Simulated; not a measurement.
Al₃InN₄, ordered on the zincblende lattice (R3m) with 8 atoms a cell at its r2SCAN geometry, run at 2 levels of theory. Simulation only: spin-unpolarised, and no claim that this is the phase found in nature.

The r2SCAN input:
```yaml
crystal:
  lattice:
    - [1.5952983311, 0.9210459209, 10.5609824745]
    - [-1.5952983311, 0.9210459209, 10.5609824745]
    - [0.0, -1.8420918418, 10.5609824745]
  atoms:
    - { symbol: Al, position: [0.9957762303, -0.0042237697, -0.0042237697] }
    - { symbol: Al, position: [0.2503647177, 0.2503647177, 0.2503647177] }
    - { symbol: Al, position: [0.504739674, 0.504739674, 0.504739674] }
    - { symbol: In, position: [0.7509252099, 0.7509252099, 0.7509252099] }
    - { symbol: "N", position: [0.3099059095, 0.3099059095, 0.3099059095] }
    - { symbol: "N", position: [0.5643254648, 0.5643254648, 0.5643254648] }
    - { symbol: "N", position: [0.8196407433, 0.8196407433, 0.8196407433] }
    - { symbol: "N", position: [0.0543220504, 0.0543220504, 0.0543220504] }
kpoints:
  mp_grid: { grid: [10, 10, 10] }
  band_path:
    path:
      - [0.0, 0.0, 0.0]
      - [-0.5, -0.5, -0.5]
      - [-0.5, -0.1717373053, -0.8282626947]
      - [-0.1717373053, 0.1717373053, -0.5]
      - [0.0, 0.0, -0.5]
      - [0.0, 0.3358686527, -0.3358686527]
      - [-0.3358686527, 0.0, -0.6641313473]
      - [-0.5, 0.0, -0.5]
    npoints: 1
hamiltonian:
  xc: r2scan
scf:
  occupations: { method: fixed }
  n_extra_bands: 6
output:
  forces: true
  stress: true
  eigenvalues: true
```

Main results, then, where recorded, the levels near the gap in eV from the Fermi energy (columns number the bands from 0), one row a point of the path (Γ, T, H₂, H₀, L, S₀, S₂, F):
```
Crystal: 8 atoms, lattice volume = 93.106 Å³
Symmetry: 6 space group operations
Space group: R3m (ITA 160)
```
```
Basis set: ecut = 500 eV, 2355 PW (Γ), FFT grids on a1−a3, a2−a3, a3
Bands: 27, of which v1, the nominal top of the filled ones, is band 21 counted from 1 (20 counted from 0)
k-points: 116 of 1000 (time reversal used)
Free energy (F): -8781.357192 eV
Fermi energy:    8.558516 eV
--- Forces (eV/Å), atoms counted from 1 ---
  atom   1  Al      0.00000      0.00000      0.00137
  atom   2  Al      0.00000      0.00000      0.00163
  atom   3  Al      0.00000      0.00000      0.00211
  atom   4  In      0.00000      0.00000      0.00269
  atom   5  N       0.00000      0.00000    -0.00201
  atom   6  N       0.00000      0.00000    -0.00149
  atom   7  N       0.00000      0.00000    -0.00198
  atom   8  N       0.00000      0.00000    -0.00198
--- Stress (GPa, compression-positive) ---
        0.007384       0.000000       0.000000
        0.000000       0.007384       0.000000
        0.000000       0.000000      -0.009911
  P = ⅓ Tr σ = 0.0016 GPa (0.016 kbar)
```
```tsv
band_17	band_18	band_19	band_20	band_21	band_22	band_23
-1.328	-1.060	0.000	0.000	1.723	4.654	5.029
-1.318	-1.318	-0.002	-0.002	2.256	3.912	5.631
-2.696	-2.517	-2.286	-2.120	4.779	5.393	5.656
-2.696	-2.517	-2.286	-2.120	4.779	5.393	5.656
-2.335	-2.212	-1.909	-1.146	3.322	3.741	5.254
-2.736	-2.492	-2.303	-2.095	4.784	5.423	5.624
-2.736	-2.492	-2.303	-2.095	4.784	5.423	5.624
-2.465	-2.062	-1.595	-1.094	2.741	4.807	5.038
```

r2SCAN gives a direct gap of 1.72 eV at Γ.

HSE06. Against the first input these blocks differ (the band path and keys that only write files left aside):
```yaml
kpoints:
  mp_grid: { grid: [6, 6, 6] }
hamiltonian:
  xc: hse06
```

```
Basis set: ecut = 420 eV, 1853 PW (Γ), FFT grids on a1−a3, a2−a3, a3
Bands: 27, of which v1, the nominal top of the filled ones, is band 21 counted from 1 (20 counted from 0)
k-points: 32 of 216 (time reversal used)
Exchange kernel: α = 0.2500, screened, ω = 0.2079 Å⁻¹, Wigner–Seitz truncation, v(0) = 1044.5481 eV·Å³, q-mesh 6×6×6
hybrid outer 1: dexx = +1.690e-2 eV, tail = 2.82e-5 eV
hybrid outer 2: dexx = +3.115e-7 eV, tail = 1.18e-8 eV, Δε = 3.58e-3 eV, ΔF = 7.33e-3 eV/Å
Free energy (F): -8758.605327 eV
Fermi energy:    7.950974 eV
--- Forces (eV/Å), atoms counted from 1 ---
  atom   1  Al      0.00000      0.00000    -0.01347
  atom   2  Al      0.00000      0.00000      0.00998
  atom   3  Al      0.00000      0.00000      0.06467
  atom   4  In      0.00000      0.00000    -0.13904
  atom   5  N       0.00000      0.00000    -0.00808
  atom   6  N       0.00000      0.00000    -0.01063
  atom   7  N       0.00000      0.00000    -0.13534
  atom   8  N       0.00000      0.00000      0.23220
--- Stress (GPa, compression-positive) ---
       -0.757650       0.000000       0.000000
        0.000000      -0.757650       0.000000
        0.000000       0.000000      -1.286181
  P = ⅓ Tr σ = -0.9338 GPa (-9.338 kbar)
```
```tsv
band_17	band_18	band_19	band_20	band_21	band_22	band_23
-1.344	-1.067	0.000	0.000	2.464	5.431	5.745
-1.333	-1.333	-0.002	-0.002	3.015	4.607	6.370
-2.802	-2.624	-2.357	-2.226	5.460	6.092	6.375
-2.802	-2.624	-2.357	-2.226	5.460	6.092	6.375
-2.405	-2.310	-1.972	-1.211	3.940	4.387	6.092
-2.844	-2.599	-2.378	-2.195	5.465	6.124	6.341
-2.844	-2.599	-2.378	-2.195	5.465	6.124	6.341
-2.571	-2.139	-1.640	-1.153	3.343	5.533	5.786
```

With HSE06 the gap is 2.46 eV and direct, at Γ. With the atoms held, the mean pressure is -0.9 GPa (compression positive). The stress of a hybrid is loosely converged here.

The hybrids run on coarser meshes, which limits their stresses and small splittings of levels.

Totals of different functionals can't be compared.

Spin-orbit coupling is left out.

Time and hardware: 5 timed runs behind this (inputs of 8 atoms) needed 6.6 s to 2.7 min of wall time each (median 31 s), on 4 threads of Intel Xeon Platinum 8375C (Ice Lake). Of these: r2SCAN single point, 13 s; r2SCAN relaxation, 31 s; HSE06 single point, 2.7 min. Launch command: `dft run input.yaml --threads 4 --pin off --max-ram 6451MiB --backend cpu --events-out ev --progress --plain --runs-dir out`. This isn't a like-for-like benchmark. The hosts were shared with other jobs. The program was a development build.
